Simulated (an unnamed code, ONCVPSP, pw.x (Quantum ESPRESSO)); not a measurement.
## From atom to crystal: ONCV potential for Ta (Z = 73)

* Element: tantalum (Ta)
* Generator: ONCVPSP 4.0.1.1 (patched build)
* Type: optimised norm-conserving Vanderbilt (ONCV)
* Functional: PBE
* Relativity: scalar-relativistic
* Frozen core: [Xe] 4f14
* Valence charge: 5
* Reference configuration: 5d3 6s2
* Partial waves: 6s: rc 2.70 bohr, ncon 3, nbas 8, qcut 2 1/bohr, 2 projectors, debl 2.3 Ha; p scattering state at 0.26 Ha: rc 2.65 bohr, ncon 4, nbas 7, qcut 2.8 1/bohr, 1 projector; 5d: rc 2.05 bohr, ncon 3, nbas 8, qcut 4.9 1/bohr, 2 projectors, debl 2.3 Ha
* Local potential: polynomial inside 1.80 bohr (lpopt 5, dvloc0 2 Ha)
* Core correction: Teter function, fcfact 4.25, rcfact 1.3

In the p channel the program set the typed energies aside and used 0.050 Ha.

Atomic tests: cutoffs needed: 11 Ha and 26 Ha (the cutoffs (Ha) at which the residual kinetic energy of the hardest occupied pseudo-wave falls to 1 and 0.1 mHa per electron) The cutoffs count occupied waves only; projector 2 of the s channel, the hardest unoccupied one, needs 33 Ha at the loose tolerance.; ghost test: no bound ghost flagged; GHOST(+) flagged for p at 12.8 eV, s at 38.3 eV; largest excitation error: -171 meV (all-electron minus pseudo) for 5d2 6s0, out of 4 test configurations.

Crystal test: fcc Ta in pw.x 7.5, no spin, 13³ k-points, Fermi–Dirac smearing 0.01 Ry, cutoffs 60/240 Ry. The reference is all-electron LAPW (unnamed code) with the same functional, mesh and smearing; V0 and B0 come from Birch–Murnaghan fits to the pressures at five volumes. Errors are pseudo minus all-electron; Δ is the rms difference of the E(V) curves that follow from these fits, minima aligned, over ±6 % about the mean V0. Mesh and smearing are coarse, so the numbers serve the comparison and aren't converged zero-temperature values; the lattice is a test structure that the element need not adopt.

All-electron: a0 = 4.224 Å (V0 = 18.84 Å³/atom), B0 = 188.4 GPa.

Q: How far does the potential miss the all-electron equation of state?

A: mean pressure error (GPa): -7.29; a0 (Å): 4.170; a0 error (%): -1.29; B0 error (%): +7.0; Δ (meV/atom): 30.7. This is a poor potential for the solid. The generator flags a localised state at positive energy (p at 13 eV, s at 38 eV).

```tsv
V (Å³/atom)	P all-electron (GPa)	P pseudo (GPa)
17.984	9.60	1.56
18.458	4.06	-3.57
18.931	-0.85	-8.12
19.404	-5.22	-12.14
19.878	-9.10	-15.70
```

Q: At the middle volume, how do free energy and pressure move when the wave cutoff is lowered (ecutrho kept at four times it)?

A:

| cutoff (Ry) | shift of F (meV/atom) | shift of P (GPa) |
| --- | --- | --- |
| 27 | +45.7 | +0.00 |
| 36 | +24.7 | -0.35 |
| 48 | +7.2 | -0.15 |

The run at the middle volume (84 k-points, 7 iterations) took about 18 s on one core of a shared host (Neoverse-N1, 64 threads, 124 GiB, load 57).
